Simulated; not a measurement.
Level of theory: DFT PBE, scalar-relativistic, plane waves, PAW. All cells share a 420 eV cutoff and Γ-centred k meshes spaced at most about 0.3 Å⁻¹ (about 0.25 or finer for metals, 2π included). No spin polarisation.

Temperature and zero-point effects are left out.

Task: Which of these relaxed structures of Sn2GeN2 is the lowest in energy?
A.

```xyz
5
Lattice="3.3562 0.0000 0.0000 -1.6781 2.9065 0.0000 0.0000 0.0000 9.0370" Properties=species:S:1:pos:R:3 pbc="T T T"
Sn    0.0000    1.9377    6.2758
Sn    1.6781    0.9688    2.7613
Ge    0.0000    0.0000    0.0000
N     1.6781    0.9688    7.5333
N     0.0000    1.9377    1.5037
```

B.

```xyz
10
Lattice="5.7531 0.0000 0.0000 -2.8766 4.9823 0.0000 0.0000 0.0000 7.2492" Properties=species:S:1:pos:R:3 pbc="T T T"
Sn    2.0770    0.0000    0.4117
Sn   -1.0385    1.7987    0.4117
Sn    1.8381    3.1836    0.4117
Sn    0.0000    0.0000    4.7930
Ge    0.0000    3.3216    3.6302
Ge    2.8766    1.6608    3.6302
N     0.0000    0.0000    1.5065
N     0.0000    3.3216    1.7332
N     2.8766    1.6608    1.7332
N     0.0000    0.0000    2.7445
```

C.

```xyz
10
Lattice="3.2611 -4.4661 0.0000 3.2611 4.4661 0.0000 0.0000 0.0000 8.8887" Properties=species:S:1:pos:R:3 pbc="T T T"
Sn    0.0000    0.0000    2.0852
Sn    0.0000    0.0000    6.8035
Sn    3.2611    2.6579    4.4444
Sn    3.2611   -2.6579    4.4444
Ge    3.2611   -2.6798    0.0000
Ge    3.2611    2.6798    0.0000
N     3.2611    0.0000    2.6894
N     3.2611    0.0000    6.1993
N     3.2611    0.0000    7.3144
N     3.2611    0.0000    1.5744
```

Result: C. The next of these, B, lies 71 meV/atom higher. Forms: C Cmmm; B P31m; A P-3m1. C holds N–N pairs as short as in free N₂ molecules (shortest 1.12 Å); B holds N–N pairs (shortest 1.24 Å) (bonds between like non-metal atoms; other contacts aren't counted). All come from invented guesses. The lowest form computed isn't among them: it has space group P-3m1 (No. 164), 16.9 Å³/atom and lies 182 meV/atom below the best shown. Even the lowest of the cells shown lies +0.43 eV/atom against the elements.

For metals, differences of a few meV/atom aren't resolved. Weakly bound directions are ill-defined at this level, which has no dispersion term (P31m, P-3m1), and this can change margins and order among such cells. Cells relaxed within their symmetry can be saddle points. Some structure types and database cells were kept out of the candidates from the start, so a known form may be missing.
